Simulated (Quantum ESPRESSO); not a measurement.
# TePd (P-6m2) in Quantum ESPRESSO: a series of runs

The runs below take TePd through single point, projected density of states, with LDA+U.

Program: Quantum ESPRESSO 7.5. These are calculated values, not measurements. Logs are shortened: lines on timing, memory, paths and dates and some standing lists are left out, and cuts for length are marked.

### 1 The crystal as given

The structure is hexagonal, space group P-6m2 (No. 187). Conventional cell: a = 4.035 Å, b = 4.035 Å, c = 3.938 Å, α = 90.00°, β = 90.00°, γ = 120.00°. Pd (site symmetry -6m2) is surrounded by 6 Te at 3.05 Å. Te (site symmetry -6m2) has 6 Pd at 3.05 Å as nearest neighbours.

Measurements of this composition are mostly on another form, of space group No. 194.

### 2 Single point, LDA+U, collinear spin, antiferromagnetic start

Input file pw.in:

```
&CONTROL
  calculation = 'scf'
  prefix = 'pwscf'
  outdir = './tmp'
  pseudo_dir = './pseudo'
  tprnfor = .true.
  disk_io = 'low'
/
&SYSTEM
  ibrav = 0
  nat = 4
  ntyp = 4
  ecutwfc = 45
  ecutrho = 360
  nbnd = 34
  occupations = 'smearing'
  smearing = 'gaussian'
  degauss = 0.00367493
  nspin = 2
  starting_magnetization(1) = 0.125
  starting_magnetization(2) = 0
  starting_magnetization(3) = -0.125
  starting_magnetization(4) = -0
  nosym = .true.
  starting_ns_eigenvalue(1,1,1) = 1
  starting_ns_eigenvalue(2,1,1) = 1
  starting_ns_eigenvalue(3,1,1) = 1
  starting_ns_eigenvalue(4,1,1) = 1
  starting_ns_eigenvalue(5,1,1) = 1
  starting_ns_eigenvalue(1,2,1) = 0
  starting_ns_eigenvalue(2,2,1) = 0
  starting_ns_eigenvalue(3,2,1) = 1
  starting_ns_eigenvalue(4,2,1) = 1
  starting_ns_eigenvalue(5,2,1) = 1
  starting_ns_eigenvalue(1,1,3) = 0
  starting_ns_eigenvalue(2,1,3) = 0
  starting_ns_eigenvalue(3,1,3) = 1
  starting_ns_eigenvalue(4,1,3) = 1
  starting_ns_eigenvalue(5,1,3) = 1
  starting_ns_eigenvalue(1,2,3) = 1
  starting_ns_eigenvalue(2,2,3) = 1
  starting_ns_eigenvalue(3,2,3) = 1
  starting_ns_eigenvalue(4,2,3) = 1
  starting_ns_eigenvalue(5,2,3) = 1
/
&ELECTRONS
  conv_thr = 1.6d-07
  electron_maxstep = 120
  mixing_beta = 0.3
  mixing_ndim = 12
/
ATOMIC_SPECIES
Pd1  106.4200 pd_lda_v1.4.uspp.F.UPF
Te1  127.6000 te_lda_v1.uspp.F.UPF
Pd2  106.4200 pd_lda_v1.4.uspp.F.UPF
Te2  127.6000 te_lda_v1.uspp.F.UPF
CELL_PARAMETERS angstrom
   8.0695446800    0.0000000000    0.0000000000
  -2.0173861700    3.4942153400    0.0000000000
   0.0000000000    0.0000000000    3.9377379000
ATOMIC_POSITIONS crystal
Pd1    0.0000000000    0.0000000000    0.0000000000
Te1    0.3333333333    0.3333333333    0.5000000000
Pd2    0.5000000000    0.0000000000    0.0000000000
Te2    0.8333333333    0.3333333333    0.5000000000
K_POINTS automatic
3 3 2 0 0 0
HUBBARD {atomic}
U Pd1-4d 1.0
U Pd2-4d 1.0
```

Input file pp_density.in:

```
&INPUTPP
  prefix = 'pwscf'
  outdir = './tmp'
  filplot = 'density.dat'
  plot_num = 0
/
&PLOT
  nfile = 1
  filepp(1) = 'density.dat'
  iflag = 3
  output_format = 6
  fileout = 'density.cube'
/
```

Input file pp_potential.in:

```
&INPUTPP
  prefix = 'pwscf'
  outdir = './tmp'
  filplot = 'potential.dat'
  plot_num = 11
/
&PLOT
  nfile = 1
  filepp(1) = 'potential.dat'
  iflag = 3
  output_format = 6
  fileout = 'potential.cube'
/
```

Input file pp_spin.in:

```
&INPUTPP
  prefix = 'pwscf'
  outdir = './tmp'
  filplot = 'spin.dat'
  plot_num = 6
/
&PLOT
  nfile = 1
  filepp(1) = 'spin.dat'
  iflag = 3
  output_format = 6
  fileout = 'spin.cube'
/
```

Potentials or basis: GBRV 1.5 LDA.

Command:

```
$ OMP_NUM_THREADS=1 pw.x -in pw.in > pw.out
$ OMP_NUM_THREADS=1 pp.x -in pp_density.in > pp_density.out
$ OMP_NUM_THREADS=1 pp.x -in pp_potential.in > pp_potential.out
$ OMP_NUM_THREADS=1 pp.x -in pp_spin.in > pp_spin.out
```

pw.out:

```text
This program is part of the open-source Quantum ESPRESSO suite
     for quantum simulation of materials; please cite
[... 6 lines left out ...]
     --------------------
     sticks:   dense  smooth     PW     G-vecs:    dense   smooth      PW
     Sum        2869    1445    423                86417    30559    4931

     Using Slab Decomposition

     bravais-lattice index     =            0
     lattice parameter (alat)  =      15.2492  a.u.
     unit-cell volume          =     749.2765 (a.u.)^3
     number of atoms/cell      =            4
     number of atomic types    =            4
     number of electrons       =        44.00
     number of Kohn-Sham states=           34
     kinetic-energy cutoff     =      45.0000  Ry
     charge density cutoff     =     360.0000  Ry
     scf convergence threshold =      1.6E-07
     mixing beta               =       0.3000
     number of iterations used =           12  plain     mixing
     Exchange-correlation= SLA  PZ   NOGX NOGC
                           (   1   1   0   0   0   0   0)
     Hubbard projectors: atomic
     Hubbard parameters of DFT+U (Dudarev formulation) in eV:
     U(Pd1-4d) =  1.0000
     U(Pd2-4d) =  1.0000

     Internal variables: lda_plus_u =T, lda_plus_u_kind = 0

     Internal variables: orbital_resolved =F, hub_pot_fix =F, apply_U = F

     celldm(1)=  15.249229  celldm(2)=   0.000000  celldm(3)=   0.000000
     celldm(4)=   0.000000  celldm(5)=   0.000000  celldm(6)=   0.000000

     crystal axes: (cart. coord. in units of alat)
               a(1) = (   1.000000   0.000000   0.000000 )
               a(2) = (  -0.250000   0.433013   0.000000 )
               a(3) = (   0.000000   0.000000   0.487975 )

     reciprocal axes: (cart. coord. in units 2 pi/alat)
               b(1) = (  1.000000  0.577350 -0.000000 )
               b(2) = (  0.000000  2.309401  0.000000 )
               b(3) = (  0.000000 -0.000000  2.049284 )

     PseudoPot. # 1 for Pd read from file:
     pd_lda_v1.4.uspp.F.UPF
     Pseudo is Ultrasoft + core correction, Zval = 16.0
     Generated by new atomic code, or converted to UPF format
     Using radial grid of  887 points,  6 beta functions with:
                l(1) =   0
                l(2) =   0
                l(3) =   1
                l(4) =   1
                l(5) =   2
                l(6) =   2
     Q(r) pseudized with  8 coefficients,  rinner =    1.130   1.130   1.130
                                                       1.130   1.130

     PseudoPot. # 2 for Te read from file:
     te_lda_v1.uspp.F.UPF
     Pseudo is Ultrasoft + core correction, Zval =  6.0
     Generated by new atomic code, or converted to UPF format
     Using radial grid of  891 points,  5 beta functions with:
                l(1) =   0
                l(2) =   0
                l(3) =   1
                l(4) =   1
                l(5) =   2
     Q(r) pseudized with  6 coefficients,  rinner =    1.800   1.800   1.800
                                                       1.800   1.800

     PseudoPot. # 3 for Pd read from file:
     pd_lda_v1.4.uspp.F.UPF
     Pseudo is Ultrasoft + core correction, Zval = 16.0
     Generated by new atomic code, or converted to UPF format
     Using radial grid of  887 points,  6 beta functions with:
                l(1) =   0
                l(2) =   0
                l(3) =   1
                l(4) =   1
                l(5) =   2
                l(6) =   2
     Q(r) pseudized with  8 coefficients,  rinner =    1.130   1.130   1.130
                                                       1.130   1.130

     PseudoPot. # 4 for Te read from file:
     te_lda_v1.uspp.F.UPF
     Pseudo is Ultrasoft + core correction, Zval =  6.0
     Generated by new atomic code, or converted to UPF format
     Using radial grid of  891 points,  5 beta functions with:
                l(1) =   0
                l(2) =   0
                l(3) =   1
                l(4) =   1
                l(5) =   2
     Q(r) pseudized with  6 coefficients,  rinner =    1.800   1.800   1.800
                                                       1.800   1.800

     atomic species   valence    mass     pseudopotential
     Pd1              16.00   106.42000     Pd( 1.00)
     Te1               6.00   127.60000     Te( 1.00)
     Pd2              16.00   106.42000     Pd( 1.00)
     Te2               6.00   127.60000     Te( 1.00)

     Starting magnetic structure
     atomic species   magnetization
     Pd1             0.125
     Te1             0.000
     Pd2            -0.125
     Te2            -0.000

     No symmetry found

   Cartesian axes

     site n.     atom                  positions (alat units)
         1        Pd1    tau(   1) = (   0.0000000   0.0000000   0.0000000  )
         2        Te1    tau(   2) = (   0.2500000   0.1443376   0.2439876  )
         3        Pd2    tau(   3) = (   0.5000000   0.0000000   0.0000000  )
[... 103 lines left out ...]
     Atomic wfc used for Hubbard projectors are NOT orthogonalized

     Starting wfcs are   32 randomized atomic wfcs +    2 random wfcs

     Self-consistent Calculation

     iteration #  1     ecut=    45.00 Ry     beta= 0.30
     Davidson diagonalization with overlap
     ethr =  1.00E-02,  avg # of iterations =  4.5

     =================== HUBBARD OCCUPATIONS ===================
     ------------------------ ATOM    1 ------------------------
     Tr[ns(  1)] (up, down, total) =   4.58128  3.33279  7.91407
     Atomic magnetic moment for atom   1 =   1.24850
     SPIN  1
     eigenvalues:
       0.876  0.882  0.931  0.932  0.960
     eigenvectors (columns):
       0.000  0.000  0.087 -0.000 -0.996
      -0.498 -0.867 -0.000  0.000 -0.000
       0.867 -0.498  0.000  0.000  0.000
      -0.000  0.000  0.500  0.865  0.044
[... 43 lines left out ...]
     eigenvectors (columns):
      -0.000 -0.000  0.088  0.001 -0.996
      -0.498 -0.867 -0.000 -0.000  0.000
       0.867 -0.498 -0.000 -0.000 -0.000
      -0.000  0.000  0.503 -0.863  0.044
       0.000 -0.000  0.860  0.505  0.076
     occupation matrix ns (before diag.):
       0.960 -0.000  0.000 -0.001 -0.002
      -0.000  0.881  0.003  0.000 -0.000
       0.000  0.003  0.878  0.000 -0.000
      -0.001  0.000  0.000  0.932 -0.000
      -0.002 -0.000 -0.000 -0.000  0.931

     Number of occupied Hubbard levels =   15.8282

     WARNING!!! Modifying starting ns matrices according to input values

     =================== HUBBARD OCCUPATIONS ===================
     ------------------------ ATOM    1 ------------------------
     Tr[ns(  1)] (up, down, total) =   5.00000  3.00000  8.00000
     Atomic magnetic moment for atom   1 =   2.00000
     SPIN  1
     eigenvalues:
       1.000  1.000  1.000  1.000  1.000
     eigenvectors (columns):
       0.083  0.005  0.789  0.000 -0.609
      -0.624  0.780  0.047  0.000 -0.018
       0.756  0.613 -0.187  0.000 -0.134
      -0.179 -0.127 -0.584  0.000 -0.782
       0.000  0.000  0.000  1.000  0.000
     occupation matrix ns (before diag.):
       1.000 -0.000 -0.000  0.000 -0.000
      -0.000  1.000  0.000  0.000 -0.000
[... 194 lines left out ...]
     iteration # 13     ecut=    45.00 Ry     beta= 0.30
     Davidson diagonalization with overlap
     ethr =  7.80E-10,  avg # of iterations =  2.2

     negative rho (up, down):  7.164E-02 7.164E-02

     Magnetic moment per site  (integrated on atomic sphere of radius R)
     atom   1 (R=0.156)  charge= 14.8927  magn=  0.0001
     atom   2 (R=0.156)  charge=  3.7995  magn=  0.0000
     atom   3 (R=0.156)  charge= 14.8927  magn= -0.0001
     atom   4 (R=0.156)  charge=  3.7995  magn= -0.0000

     End of self-consistent calculation

     =================== HUBBARD OCCUPATIONS ===================
     ------------------------ ATOM    1 ------------------------
     Tr[ns(  1)] (up, down, total) =   4.78024  4.78016  9.56040
     Atomic magnetic moment for atom   1 =   0.00008
     SPIN  1
     eigenvalues:
       0.907  0.913  0.982  0.984  0.994
     eigenvectors (columns):
      -0.000 -0.000 -0.000  0.003  1.000
      -0.500 -0.866 -0.000 -0.000 -0.000
       0.866 -0.500  0.000 -0.000 -0.000
      -0.000 -0.000  0.866  0.500 -0.002
       0.000 -0.000 -0.500  0.866 -0.003
     occupation matrix ns (before diag.):
       0.994 -0.000 -0.000 -0.000 -0.000
      -0.000  0.911  0.003 -0.000 -0.000
[... 39 lines left out ...]
     eigenvectors (columns):
       0.000 -0.000  0.000  0.003  1.000
      -0.500 -0.866 -0.000 -0.000 -0.000
       0.866 -0.500  0.000 -0.000 -0.000
      -0.000 -0.000  0.866  0.500 -0.002
       0.000 -0.000 -0.500  0.866 -0.003
     occupation matrix ns (before diag.):
       0.994 -0.000 -0.000 -0.000 -0.000
      -0.000  0.911  0.003 -0.000 -0.000
      -0.000  0.003  0.908  0.000 -0.000
      -0.000 -0.000  0.000  0.983  0.001
      -0.000 -0.000 -0.000  0.001  0.984

     Number of occupied Hubbard levels =   19.1208

 ------ SPIN UP ------------

          k = 0.0000 0.0000 0.0000 (  3799 PWs)   bands (ev):

   -41.6131 -41.6125 -41.4256 -41.4248 -41.4051 -41.4025  -4.3239  -3.4664
     2.7664   4.5133   4.7858   4.7872   4.7955   4.9765   5.4620   5.5493
     5.5603   5.5695   6.1212   6.4777   6.6307   8.3968   8.4164   8.7350
     9.1194  10.7538  13.4679  13.7908  14.3901  14.3964  14.8456  15.3450
    17.9710  18.3359
[... 51 lines left out ...]
   -41.6155 -41.6150 -41.4265 -41.4261 -41.4038 -41.4031  -3.2193  -3.0598
     3.1227   3.3703   3.6411   4.1605   4.4296   4.5984   5.4944   5.5458
     5.7253   5.8694   6.0043   6.3164   6.4219   6.6550   8.3832   8.7829
     9.1053   9.9991  11.6986  13.1167  13.9981  14.0913  15.3443  17.5888
    17.8902  18.1252

          k = 0.3333-0.5774 0.0000 (  3808 PWs)   bands (ev):

   -41.6129 -41.6124 -41.4268 -41.4263 -41.4044 -41.4031  -3.8322  -3.3465
     3.1622   3.6732   4.2646   4.5373   4.7643   4.9916   5.1668   5.3145
     5.4783   5.6911   5.8314   5.9135   6.3206   7.0396   7.9707   9.0557
    11.2016  13.2967  13.6410  13.9769  14.8720  14.8767  14.9601  16.1033
    16.6072  17.7859

          k = 0.3333-0.5774-1.0246 (  3840 PWs)   bands (ev):

   -41.6155 -41.6150 -41.4266 -41.4261 -41.4042 -41.4028  -3.2935  -2.9738
     2.9956   3.3985   3.4866   4.2100   4.6891   4.8164   5.3284   5.5649
     5.7116   5.8357   5.9865   5.9899   6.7572   6.9876   8.0774   8.5639
     8.9011  10.2588  10.9162  13.0033  14.2628  16.0156  16.0452  16.8656
    17.1785  19.5758

 ------ SPIN DOWN ----------

          k = 0.0000 0.0000 0.0000 (  3799 PWs)   bands (ev):

   -41.6131 -41.6125 -41.4256 -41.4248 -41.4051 -41.4025  -4.3239  -3.4664
     2.7664   4.5133   4.7858   4.7872   4.7955   4.9765   5.4620   5.5493
     5.5603   5.5695   6.1212   6.4777   6.6307   8.3968   8.4164   8.7350
     9.1194  10.7538  13.4679  13.7908  14.3901  14.3964  14.8456  15.3450
    17.9710  18.3359
[... 51 lines left out ...]
   -41.6155 -41.6150 -41.4266 -41.4261 -41.4039 -41.4031  -3.2193  -3.0598
     3.1227   3.3703   3.6411   4.1605   4.4296   4.5984   5.4944   5.5458
     5.7253   5.8694   6.0043   6.3164   6.4219   6.6550   8.3832   8.7829
     9.1053   9.9991  11.6986  13.1167  13.9981  14.0913  15.3443  17.5888
    17.8902  18.1252

          k = 0.3333-0.5774 0.0000 (  3808 PWs)   bands (ev):

   -41.6130 -41.6124 -41.4269 -41.4263 -41.4045 -41.4031  -3.8322  -3.3465
     3.1622   3.6732   4.2646   4.5373   4.7643   4.9916   5.1668   5.3145
     5.4783   5.6911   5.8314   5.9135   6.3206   7.0396   7.9707   9.0557
    11.2016  13.2967  13.6410  13.9769  14.8720  14.8767  14.9601  16.1033
    16.6071  17.6219

          k = 0.3333-0.5774-1.0246 (  3840 PWs)   bands (ev):

   -41.6155 -41.6150 -41.4266 -41.4260 -41.4042 -41.4028  -3.2935  -2.9738
     2.9956   3.3985   3.4866   4.2100   4.6891   4.8164   5.3284   5.5649
     5.7116   5.8357   5.9865   5.9899   6.7572   6.9876   8.0774   8.5639
     8.9011  10.2588  10.9162  13.0033  14.2628  16.0156  16.0452  16.8656
    17.1785  19.5758

     the Fermi energy is     7.9528 ev

!    total energy              =    -450.54505384 Ry
     estimated scf accuracy    <       0.00000005 Ry
     smearing contrib. (-TS)   =      -0.00040613 Ry
     internal energy E=F+TS    =    -450.54464771 Ry

     The total energy is F=E-TS. E is the sum of the following terms:
     one-electron contribution =    -223.93672202 Ry
     hartree contribution      =     133.46889218 Ry
     xc contribution           =     -90.67801603 Ry
     ewald contribution        =    -269.42863026 Ry
     Hubbard energy            =       0.02982841 Ry

     total magnetization       =    -0.00 Bohr mag/cell
     absolute magnetization    =     0.00 Bohr mag/cell

     convergence has been achieved in  13 iterations

     negative rho (up, down):  7.164E-02 7.164E-02

     Forces acting on atoms (cartesian axes, Ry/au):

     atom    1 type  1   force =    -0.00170265   -0.00098314    0.00000020
     atom    2 type  2   force =     0.00171291    0.00098891    0.00000014
     atom    3 type  3   force =    -0.00172855   -0.00099748   -0.00000042
     atom    4 type  4   force =     0.00171829    0.00099170    0.00000009

     Total force =     0.003962     Total SCF correction =     0.000393

=------------------------------------------------------------------------------=
   JOB DONE.
=------------------------------------------------------------------------------=
```

Wall time 93 s (1 thread of Arm Neoverse V1, shared host); peak memory 0.39 GiB.

What came out:

```
Free energy                                           : -6129.9777 eV
Largest force                                         : 0.051 eV/Å
Band gap on the k mesh                                : none (metal or under the smearing width)
Net moment                                            : 0.00 μB per cell
Absolute moment                                       : 0.00 μB per cell
Valence electrons inside the program's atomic spheres : Pd 14.89; Te 3.80
```

Forces on the atoms (eV/Å):
```
Pd  -0.044 -0.025  0.000
Te   0.044  0.025  0.000
Pd  -0.044 -0.026  0.000
Te   0.044  0.025  0.000
```

Levels at points of the mesh, in eV from the Fermi level:
Spin up:
| k point | band 18 | band 19 | band 20 | band 21 | band 22 | band 23 | band 24 | band 25 | band 26 | band 27 |
| --- | --- | --- | --- | --- | --- | --- | --- | --- | --- | --- |
| (0.00, 0.00, 0.00) | -2.38 | -1.83 | -1.48 | -1.32 | 0.44 | 0.46 | 0.78 | 1.17 | 2.80 | 5.52 |
| (0.00, 0.00, -0.50) | -2.09 | -2.09 | -1.75 | -1.45 | 0.57 | 0.59 | 0.62 | 0.87 | 4.68 | 4.72 |
Spin down:
```
            k point  band 20  band 21  band 22  band 23  band 24  band 25
 (0.00, 0.00, 0.00)    -1.48    -1.32     0.44     0.46     0.78     1.17
(0.00, 0.00, -0.50)    -1.75    -1.45     0.57     0.59     0.62     0.87
```

Eigenvalues of the final occupation matrices:
| site | spin | trace | eigenvalues |
| --- | --- | --- | --- |
| Pd1 1 4d | 1 | 4.78 | 0.91 0.91 0.98 0.98 0.99 |
| Pd1 1 4d | 2 | 4.78 | 0.91 0.91 0.98 0.98 0.99 |
| Pd2 3 4d | 1 | 4.78 | 0.91 0.91 0.98 0.98 0.99 |
| Pd2 3 4d | 2 | 4.78 | 0.91 0.91 0.98 0.98 0.99 |

Caveat: the k mesh is coarse (spacing up to 0.80 Å⁻¹), so the values aren't converged; the U is typed as a test and isn't derived for this compound. The run has no spin-orbit coupling, so splittings on Te are missing.

(Continued in part 2 of 3.)
